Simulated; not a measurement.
An input:

```yaml
crystal:
  lattice:
    - [-2.7491560018, 2.7491560018, 1.501039177]
    - [2.7491560018, -2.7491560018, 1.501039177]
    - [2.7491560018, 2.7491560018, -1.501039177]
  atoms:
    - { symbol: Li, position: [0.0, 0.0, 0.0] }
    - { symbol: Li, position: [0.75, 0.25, 0.5] }
hamiltonian:
  xc: pbesol
  pseudopotentials:
    kind: paw
    paw:
      Li: "pseudopotentials/Li.paw"
basis:
  ecutwfc: 420
  fft_grid_basis: typed
kpoints:
  mp_grid: { grid: [12, 12, 8], shift: [0, 0, 0] }
magnetization:
  spin_polarized: false
scf:
  occupations: { method: fermi_dirac, width: 0.1 }
relax:
  max_steps: 60
  f_tol: 0.01
  cell: {}
```

Terminal output

```
Warning: the record states the generating functional pbe (its physics header spells it `PBE`), which answers neither for hamiltonian.xc's functional nor for the pbesol family's — results may be inconsistent (PPs are generated against a specific XC)
Warning: crystal.symmetry: narrowed to the stabiliser of the k-point mesh — unitary ops 16 → 4; excluded 12 operations that carry a point of the 12×12×8 mesh (shift [0, 0, 0]) off the mesh (the run samples exactly the mesh kpoints.mp_grid names, as under crystal.symmetry.detect: false, and its converged state has the mesh's symmetry, not the crystal's; ε∞, the Born charges and the force constants of a linear response (`dielectric:` by the response, `phonons.method: dfpt`) are averaged over those of the crystal's operations that the state keeps within a tolerance, where `mesh_tensors`, `unaveraged_element` or `gamma_mean_max_change_ev_ang2` stands beside them; a row that `dielectric.field_direction` solves alone is averaged likewise, with nothing beside; a Γ-centred mesh of equal divisions is mapped onto itself by every operation and keeps the whole group, as does a half-shifted one under kpoints.further_shifts: images)
Engine: dft, aarch64-unknown-linux-gnu
Pseudopotentials: kind: paw
Pseudopotential: Li, paw, valence charge 3, recommended cutoff 420 eV (normal) 
Functional definition: PBEsol
  exchange = pbesol_x
  correlation = pbesol_c
Crystal: 2 atoms, lattice volume = 45.379 Å³
Basis set: ecut = 420 eV, 869 PW (Γ), exchange–correlation on 60×60×60 points (8 copies of the dense FFT grid, shifted against one another)
Bands: 7, of which v1, the nominal top of the filled ones, is band 3 counted from 1 (2 counted from 0)
Symmetry: 4 space group operations
k-points: 320 of 1152
Non-local potential: Li, projectors of the file, l = 0: 3, l = 1: 2, l = 2: 1
PAW form: soft (Blöchl's): semilocal exchange-correlation on the pseudo side does not see the compensation charge
PAW one-centre angular grid: Li, 110 points (default); XC on 64 Gauss nodes
Initial density: superposition of atomic densities (neutral atoms: chi_scale 0, normalization atom), corrected by the library's trained network
Initial wavefunctions: pseudopotential atomic-orbital guess
Functional: x = pbesol(κ = 0.804, μ = 0.12345679012345678), c = pbesol(β = 0.046)
SCF iter   1: F=—  HF=-405.849979 eV  |F-HF|=—  |Δ(HF+E_count)|=         —  Δρ=1.62e-3  dr2=5.49e-4  ethr=1.77e-3  ⟨swp⟩=4.0  Hψ=15538  notcnv=0
SCF iter   2: F=—  HF=-405.848732 eV  |F-HF|=—  |Δ(HF+E_count)|=   1.25e-3  Δρ=7.80e-4  dr2=1.82e-4  ethr=9.15e-6  ⟨swp⟩=2.1  Hψ=5478  notcnv=0
SCF iter   3: F=—  HF=-405.848492 eV  |F-HF|=—  |Δ(HF+E_count)|=   2.40e-4  Δρ=8.43e-5  dr2=5.16e-6  ethr=3.03e-6  ⟨swp⟩=2.3  Hψ=3095  notcnv=0
SCF iter   4: F=—  HF=-405.848495 eV  |F-HF|=—  |Δ(HF+E_count)|=   2.69e-6  Δρ=4.43e-6  dr2=4.42e-9  ethr=8.60e-8  ⟨swp⟩=1.0  Hψ=2241  notcnv=0
iter 5 did not close the SCF: its close was put off for the readings that it lacked (scf_convergence_deferred on its scf_iter line)
SCF iter   5: F=-405.848495 eV  HF=-405.848495 eV  |F-HF|=2.65e-11  |Δ(HF+E_count)|=   5.26e-9  Δρ=3.26e-7  dr2=5.83e-11  ethr=7.36e-11  ⟨swp⟩=2.0  Hψ=3310  notcnv=0
SCF iter   6: F=-405.848495 eV  HF=-405.848495 eV  |F-HF|=1.71e-13  |Δ(HF+E_count)|=  3.06e-11  Δρ=3.21e-8  dr2=1.16e-12  ethr=1.00e-12  ⟨swp⟩=1.0  Hψ=5798  notcnv=0
SCF 1 converged in 6 iterations: F = -405.848495 eV  dr2 = 1.16e-12
relax step   1: F+E_penalty+E_count = -405.84849491 eV  Δ(F+E_penalty+E_count) = +0.000e0 eV  max|allowed force component| = 1.582e-4 eV/Å  Δτ_max = 0.0000 Å  P = -1.172 GPa  Ω = 45.379 Å³  (6 SCF iters, dr2 threshold 1.00e-7 eV, accepted)
Crystal: 2 atoms, lattice volume = 43.155 Å³
...
SCF iter   2: F=—  HF=-406.015410 eV  |F-HF|=—  |Δ(HF+E_count)|=   1.68e-6  Δρ=1.34e-5  dr2=9.76e-8  ethr=6.13e-9  ⟨swp⟩=1.0  Hψ=2240  notcnv=0
SCF iter   3: F=-406.015410 eV  HF=-406.015410 eV  |F-HF|=1.14e-11  |Δ(HF+E_count)|=   6.50e-9  Δρ=2.18e-7  dr2=1.44e-11  ethr=4.00e-10  ⟨swp⟩=3.0  Hψ=7317  notcnv=0
SCF 29 converged in 3 iterations: F = -406.015410 eV  dr2 = 1.44e-11
relax step  29: F+E_penalty+E_count = -406.01540996 eV  Δ(F+E_penalty+E_count) = -4.481e-5 eV  max|allowed force component| = 2.411e-4 eV/Å  Δτ_max = 0.0009 Å  P = +0.003 GPa  Ω = 40.448 Å³  energy of the carried Pulay correction = -1.308e-5 eV  (3 SCF iters, dr2 threshold 2.40e-8 eV, accepted)
iter 1 solved again at ethr=2.04e-9 eV; its pass at ethr=3.10e-3 eV (dr2=1.23e-7 eV) is discarded
SCF iter   1: F=—  HF=-406.015459 eV  |F-HF|=—  |Δ(HF+E_count)|=         —  Δρ=1.11e-4  dr2=1.10e-7  ethr=2.04e-9  ⟨swp⟩=2.4  Hψ=21749  notcnv=0
SCF iter   2: F=—  HF=-406.015427 eV  |F-HF|=—  |Δ(HF+E_count)|=   3.24e-5  Δρ=5.57e-5  dr2=2.76e-8  ethr=1.84e-9  ⟨swp⟩=2.0  Hψ=2786  notcnv=0
SCF iter   3: F=—  HF=-406.015416 eV  |F-HF|=—  |Δ(HF+E_count)|=   1.03e-5  Δρ=4.49e-7  dr2=4.18e-11  ethr=4.61e-10  ⟨swp⟩=2.0  Hψ=3273  notcnv=0
SCF iter   4: F=-406.015416 eV  HF=-406.015416 eV  |F-HF|=5.12e-13  |Δ(HF+E_count)|=  4.87e-11  Δρ=5.33e-8  dr2=4.52e-13  ethr=1.00e-12  ⟨swp⟩=4.6  Hψ=6558  notcnv=0
SCF 30 converged in 4 iterations: F = -406.015416 eV  dr2 = 4.52e-13
relax step  30: F+E_penalty+E_count = -406.01541627 eV  Δ(F+E_penalty+E_count) = -6.305e-6 eV  max|allowed force component| = 2.406e-4 eV/Å  Δτ_max = 0.0000 Å  P = +0.003 GPa  Ω = 40.448 Å³  stress off target by 4.29e-2 GPa  SCF on the basis re-selected at this cell (its energy is not comparable with the rows above)  (4 SCF iters)
basis re-selected at this cell: Δ(F+E_penalty+E_count) = -6.305e-6 eV, ΔP = -0.000 GPa vs the last step (what re-selecting the basis moved, of the pressure what is left beyond the Pulay correction that the steps carried, after the strain that the cell walked since its last selection, with what the two solves' SCF thresholds leave and, on support functions, any second-order correction that the steps lacked; it is no measure of the basis error at this ecutwfc). This SCF's stress stands 4.29e-2 GPa from its target on what of the cell is left free (relax.cell.stress_tol is 5.00e-2 GPa) and its largest allowed force component is 2.41e-4 eV/Å (relax.f_tol is 1.00e-2 eV/Å): within both
SCF converged after 4 iterations
Free energy (F): -406.015416 eV
Harris-Foulkes:  -406.015416 eV  (|F-HF|=5.12e-13)
Internal energy: -405.984733 eV  (E = F + TS)
E sigma→0 (E₀):  -406.000075 eV
Entropy (-TS):   -0.030683 eV (-15.342 meV/atom)
Fermi energy:    1.009425 eV
--- Per-component energies (eV) ---
  E_band       = -180.252564
  E_kinetic    = 42.364282
  E_local      = -263.833055  (includes V_loc(G=0)·N_el)
  E_nonlocal   = -66.392368
  E_hartree    = 78.222886
  E_xc         = -19.787589
  E_vxc        = -25.619433  (∫ρ·V_xc dr)
  E_paw        = -39.179558  (= ΣΔE_a)
  E_vpaw       = -23.217777  (= ΣTr[D̂ρ^β])
  E_aug_tail   = 0.000020  (compensation charges beyond the density's cutoff)
  E_ewald      = -137.379352
  E_smearing   = -0.030683  (= −TS)
  E_closure    = -0.000000  (closes the sum)
  Σ components = -406.015416   (vs F -406.015416, Δ=0.00e0)
--- Forces (eV/Å), atoms counted from 1 ---
  atom   1  Li    -0.00024060     0.00024060     0.00000000
  atom   2  Li     0.00024060    -0.00024060    -0.00000000
  max |Σ_I F_I| component: 0.00e0 eV/Å
--- Stress (GPa, compression-positive) ---
        0.025734       0.007284       0.001494
        0.007284       0.025734       0.001494
        0.001494       0.001494      -0.042827
  P = ⅓ Tr σ = 0.0029 GPa (0.029 kbar)
--- Relaxed structure (28 steps of the walk, 27 accepted, 2 SCFs on fresh bases) ---
  F+E_penalty+E_count = -406.01541627 eV   max|allowed force component| = 2.406e-4 eV/Å   (the final SCF, on the basis selected at the relaxed cell)
  cell:  # Å, volume = 40.4484 Å³
    - [-2.0474822384197995, 1.6848150832809266, 1.518739708613665]
    - [1.6848150832809266, -2.0474822384197995, 1.518739708613665]
    - [3.828533529422955, 3.828533529422955, -2.1829652674684583]
  atoms:
    - { symbol: Li, position: [-0.04438587326239683, 0.04438587326239683, 0.0] }
    - { symbol: Li, position: [0.7943858732623967, 0.20561412673760301, 0.5] }
```

The PBEsol relaxation behind this (2 atoms in its input) took 2 min of wall time on 2 threads of Arm Neoverse N1. The host was shared, and the program was a development build.
